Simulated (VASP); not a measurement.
## CdO: relaxation of cell and atoms with PBE

CdO:

```
Cd O
1.0
     2.83670    0.00000    0.00000
     0.00000    2.83670    0.00000
     0.00000    0.00000    2.83670
Cd O
1 1
Cartesian
  0.0000 0.0000 0.0000
  1.4183 1.4183 1.4183
```

The cell was built by a generator and needn't be a form met in nature.

```
Program                : VASP 6.6.1
Task                   : relaxation of cell and atoms
Functional             : PBE
Potentials or basis    : VASP PAW PBE potentials, release 64 (Cd, O)
Cutoff                 : 520 eV
k mesh                 : 6 × 6 × 6
Occupations            : gaussian, width 0.1 eV
Spin                   : no spin polarisation
Target pressure        : 75 GPa
Further INCAR settings : ALGO = Normal; EDIFF = 1e-07; IBRION = 2; EDIFFG = -0.002; NSW = 80; ISIF = 3
Target pressure        : 75 GPa
```

```yaml
Relaxed_volume: 9.54 Å³/atom
Relaxed_cell: a = 2.672 Å, b = 2.672 Å, c = 2.672 Å, α = 90.00°, β = 90.00°, γ = 90.00°
Space_group_after_relaxing_to_0.05_Å: Pm-3m (No. 221)
Energy_change_on_relaxing_the_enthalpy_is_what_falls: +494.9 meV/atom
Ionic_steps: 16
Pressure_after_relaxing: 75.0 GPa
Band_gap_on_the_k_mesh: none (metal or under the smearing width)
```

Step by step:
```csv
step,energy change (eV),largest force (eV/Å),pressure (GPa),volume (Å³)
1,0.0000,0.0000,18.17,22.83
2,12.6178,0.0000,633.10,11.89
3,0.7550,0.0000,63.10,19.62
4,0.8815,0.0000,69.55,19.32
5,0.9919,0.0000,75.09,19.07
6,0.9591,0.0000,73.43,19.14
7,0.9615,0.0000,73.58,19.14
8,0.9686,0.0000,73.94,19.12
9,0.9688,0.0000,73.92,19.12
10,0.9691,0.0000,73.96,19.12
11,0.9699,0.0000,74.00,19.12
12,0.9715,0.0000,74.08,19.12
13,0.9747,0.0000,74.24,19.11
14,0.9811,0.0000,74.56,19.10
15,0.9939,0.0000,75.20,19.07
16,0.9899,0.0000,74.99,19.08
```

Final structure:
```
Cd O
1.0
     2.67198    0.00000    0.00000
     0.00000    2.67198    0.00000
     0.00000    0.00000    2.67198
Cd O
1 1
Direct
  0.00000 0.00000 0.00000
  0.50000 0.50000 0.50000
```

Levels at points of the mesh, in eV from the Fermi level:
```
           k point  band 6  band 7  band 8  band 9  band 10  band 11  band 12  band 13
(0.00, 0.00, 0.00)   -6.78   -1.92   -1.92   -1.92    -0.49    15.80    15.80    19.53
(0.50, 0.00, 0.00)   -6.68   -4.71   -0.07   -0.07     5.48     7.62    14.94    16.92
(0.50, 0.50, 0.00)   -6.08   -5.63   -5.63   -0.93     4.59    10.80    10.80    16.88
(0.50, 0.50, 0.50)   -6.03   -0.80   -0.80   -0.80     6.06     6.06     6.06    13.25
```

It took 53 s on 1 thread of Intel(R) Xeon(R) Platinum 8488C (Sapphire Rapids) (shared host), peak memory 0.15 GiB.

Caveat: the k mesh is coarse (spacing up to 0.37 Å⁻¹), so the values aren't converged; the cell is relaxed towards a set pressure, so the enthalpy falls and the energy may rise; the volume moved by over 15 % at a fixed basis, so the end points are rough.
